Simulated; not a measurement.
These are results of an electronic-structure code, DFT PBE, scalar-relativistic, plane waves, PAW, and for the lanthanide a 4f-in-core norm-conserving potential, not measurements. All cells share a 660 eV cutoff and Γ-centred k meshes spaced at most about 0.3 Å⁻¹ (about 0.25 or finer for metals, 2π included). No spin polarisation.

Formation energies are uncorrected and refer to the elements' standard structures at the same level.

Temperature and zero-point effects are left out. Only the structures computed here compete, so a lower one can exist. Spin–orbit coupling, which can matter for Sb, is left out.

A search for NdSb gave 5 distinct relaxed structures, 2 of them from databases. Coordination counts Sb atoms around Nd (those within 1.25 times the shortest such distance or 1.15 times the sum of covalent radii, 1.27 where that leaves under three).

Problem. What is the best candidate for NdSb?

Solution. The one with the rock salt type, space group Fm-3m (No. 225), reached from: a cell as deposited in COD. It has a = 6.385 Å, 32.5 Å³/atom, no gap on the mesh. Around Nd lie 6 Sb at 3.19 Å; Sb has 6 Nd at 3.19 Å. Its energy over the elements is −1.20 eV/atom. It is a structure that the Crystallography Open Database (COD) lists.

```
CELL_PARAMETERS angstrom
0.00000 3.19267 3.19267
3.19267 0.00000 3.19267
3.19267 3.19267 0.00000
ATOMIC_POSITIONS crystal
Nd 0.00000 0.00000 0.00000
Sb 0.50000 0.50000 0.50000
```

Problem. How much higher is the P6_3/mmc structure with 33.7 Å³/atom and coordination Nd 6 (reached from: CaTe type (P6_3/mmc))?

Solution. 126 meV/atom. It has the nickel arsenide type. It has no gap on its mesh.

Problem. How much higher is the P4/mmm structure with 28.9 Å³/atom and coordination Nd 8 (reached from: a cell as deposited in COD)?

Solution. 266 meV/atom. It has the tetragonally distorted caesium chloride type. It has no gap on its mesh.

Some candidate types were left out of the draw beforehand, so a known form may be missing.

The lanthanide is trivalent by construction, without f bands, f moments or other valences. The reference runs of the other elements, and any phases without the lanthanide, used 420 eV, which shifts energies against them by under 10 meV/atom. The lanthanide's reference is the lowest of its hcp, dhcp and fcc cells.
